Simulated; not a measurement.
# Energy ranking of Cu3Te3As structures

These are results of DFT PBE, scalar-relativistic, plane waves, PAW, not measurements. Settings: cutoff 420 eV, Γ-centred meshes spaced at most about 0.3 Å⁻¹, and about 0.25 Å⁻¹ or finer for metals (2π included), Gaussian smearing. No spin polarisation.

Formation energies are uncorrected and refer to the elements' standard structures at the same level.

Temperature and zero-point effects are left out. Larger cells and other orderings weren't all tried, so the list isn't exhaustive. These runs have no spin–orbit coupling, which can matter for Te. The reference forms of As and Te are held partly by dispersion forces, which this level lacks.

Invented guesses were relaxed alike, and ends that match in structure were merged. ΔE counts from the first row. Coordination counts Cu or Te atoms around As (for each partner element, those within 1.25 times its shortest distance or 1.15 times the sum of covalent radii, where it is the nearest in units of that sum or under 1.3). The ends were matched against large subsets of the Crystallography Open Database and the Materials Project, so a missing match doesn't prove that a structure is unreported.

```json
{"#": "1", "reached from": "Cd3AsI3 type (Pm)", "type and space group": "Pm (No. 6)", "atoms": "7", "Å³/atom": "25.0", "coordination": "As 5", "ΔE (meV/atom)": "0", "gap on mesh (eV)": "0.00", "in databases": "no match"}
{"#": "2", "reached from": "random cell", "type and space group": "Immm (No. 71)", "atoms": "7", "Å³/atom": "21.5", "coordination": "As 4", "ΔE (meV/atom)": "88", "gap on mesh (eV)": "0.00", "in databases": "no match"}
{"#": "3", "reached from": "Ca3BN3 type (P4/mmm)", "type and space group": "P4/mmm (No. 123)", "atoms": "7", "Å³/atom": "21.7", "coordination": "As 2", "ΔE (meV/atom)": "132", "gap on mesh (eV)": "0.00", "in databases": "no match"}
```

The lowest: Space group Pm (No. 6), monoclinic, a = 6.232 Å, b = 3.951 Å, c = 7.108 Å, β = 92.0°. Cu on its first site is surrounded by 1 As at 2.45 Å, 1 Cu at 2.51 Å and 3 Te at 2.58–2.60 Å; Cu on its second site is surrounded by 2 As at 2.41 Å and 2 Te at 2.57 Å; Cu on its third site has 1 As at 2.41 Å, 1 Cu at 2.51 Å, 2 Te at 2.54 Å and 1 Te at 2.78 Å; Te on its first site has 3 Cu at 2.54–2.57 Å and 1 Te at 2.86 Å; As is surrounded by 4 Cu at 2.41–2.45 Å and 1 Te at 2.72 Å; 2 more sites not described. Its energy over the elements is +0.07 eV/atom. The separate elements lie lower, so it is unstable against them. An observed structure of this formula, if there is one, may be missing.

```
CELL_PARAMETERS angstrom
6.23237 0.00000 0.00000
0.00000 3.95093 0.00000
-0.24908 0.00000 7.10411
ATOMIC_POSITIONS crystal
Cu 0.65603 0.50000 0.12772
Cu 0.13214 0.00000 0.34447
Cu 0.89174 0.50000 0.84840
Te 0.88101 0.00000 0.62352
Te 0.54420 0.00000 0.34047
Te 0.33805 0.50000 0.88550
As 0.04883 0.50000 0.16325
```

The second: Space group Immm (No. 71), orthorhombic, a = 5.354 Å, b = 5.435 Å, c = 10.342 Å. Cu on a site of symmetry mm2 is surrounded by 1 As at 2.43 Å and 5 Te at 2.69–2.74 Å; Cu on a site of symmetry mmm has 4 Te at 2.66–2.72 Å and 2 As at 2.68 Å; Te on a site of symmetry mmm has 4 Cu at 2.72–2.74 Å; As is surrounded by 2 Cu at 2.43 Å and 2 Cu at 2.68 Å; 1 more site not described. Counting Cu or Te atoms around As, the first has As 5 and the second has As 4. The first holds Te–Te pairs (shortest 2.86 Å); in the second the shortest Te–Te distance is 3.67 Å. Cells relaxed within their symmetry can be saddle points.

Space group Immm (No. 71). a = 5.354 Å, b = 5.435 Å, c = 10.342 Å, α = 90.00°, β = 90.00°, γ = 90.00°
```json
{"atom": "Cu", "site": "4i", "symmetry": "mm2", "x": "0.5000", "y": "0.5000", "z": "0.7653"}
{"atom": "Cu", "site": "2d", "symmetry": "mmm", "x": "0.0000", "y": "0.5000", "z": "0.0000"}
{"atom": "Te", "site": "2a", "symmetry": "mmm", "x": "0.0000", "y": "0.0000", "z": "0.0000"}
{"atom": "Te", "site": "4j", "symmetry": "mm2", "x": "0.0000", "y": "0.5000", "z": "0.7429"}
{"atom": "As", "site": "2c", "symmetry": "mmm", "x": "0.5000", "y": "0.5000", "z": "0.0000"}
```

Some structure types and database cells were kept out of the candidates from the start, so a known form may be missing.
